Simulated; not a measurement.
# Bi started on a B site in zincblende BN, 64 atoms, charge +1

All numbers come from an electronic-structure code (PAW, plane waves, no spin–orbit coupling) at the single k point (¼, ¼, ¼) without its symmetry partners. The atoms were relaxed with PBEsol in a fixed cell; other functionals are single points on those atoms unless said otherwise. The valence top and gap of the host come from its small cell on a dense mesh, with the band extrema sought between the mesh points, lined up by the mean potential, PBEsol gap 4.30 eV, HSE06 gap 5.80 eV. The charge correction uses an assumed dielectric constant of 7.1.

Cell: a = 7.212 Å, b = 7.212 Å, c = 7.212 Å, α = 90.00°, β = 90.00°, γ = 90.00°.

Nearest atoms after relaxation, from the placed atom (for vacancies from the middle of the vacant sites): N at 1.97 Å, N at 1.97 Å, N at 1.97 Å, N at 1.98 Å, B at 2.65 Å, B at 2.65 Å, B at 2.65 Å, B at 2.65 Å.

Chemical potentials μ are those of reference phases of the elements at zero temperature by the same functional (the usual solids, diamond for C, grey Sn, and the molecules H2, N2, O2, F2, Cl2, Br2 and S8).

| functional | E(defect) − E(host) − Σ nμ + q·E_VBM (eV) | monopole (eV) | alignment (eV) | formation energy at E_F = VBM (eV) | moment (μB) | wall time, shared host |
| --- | --- | --- | --- | --- | --- | --- |
| PBEsol | 13.71 | 0.40 | 0.59 | 14.70 | 1.0 | 36 s on 7 threads of Neoverse-V2 (relaxation) |

Problem. Estimate the formation energy and moment that HSE06 gives on these atoms.

Solution. 14.72 eV at E_F = VBM (13.72 eV before the monopole term 0.40 eV and the alignment 0.60 eV), moment 1.0 μB.

Problem. How does the monopole term follow by hand for this cubic cell?

Solution. q²·α·e²/(4πε₀)/(2εL) with the Madelung constant α = 2.837 and e²/4πε₀ = 14.40 eV·Å: 1 × 2.837 × 14.40 / (2 × 7.1 × 7.212) = 0.40 eV.

HSE06 one-electron levels near the gap (the ten most localised at most), from the host's valence top, not corrected for the charge's images:

```
level (eV)  spin  filling  atoms sharing it  element of the atom with most weight
     -0.01    up     1.00              41.2                                spread
     -0.01    up     1.00              41.3                                spread
      0.12  down     1.00              31.4                                spread
      0.12  down     1.00              31.4                                spread
      3.71    up     1.00               7.0                                    Bi
      5.46  down     0.00               7.2                                    Bi
```

All elements are taken at their own reference at once; growth conditions shift these energies, within the limits that competing phases set.

One k point and a cell of this size can leave errors of several tenths of an eV in such numbers.
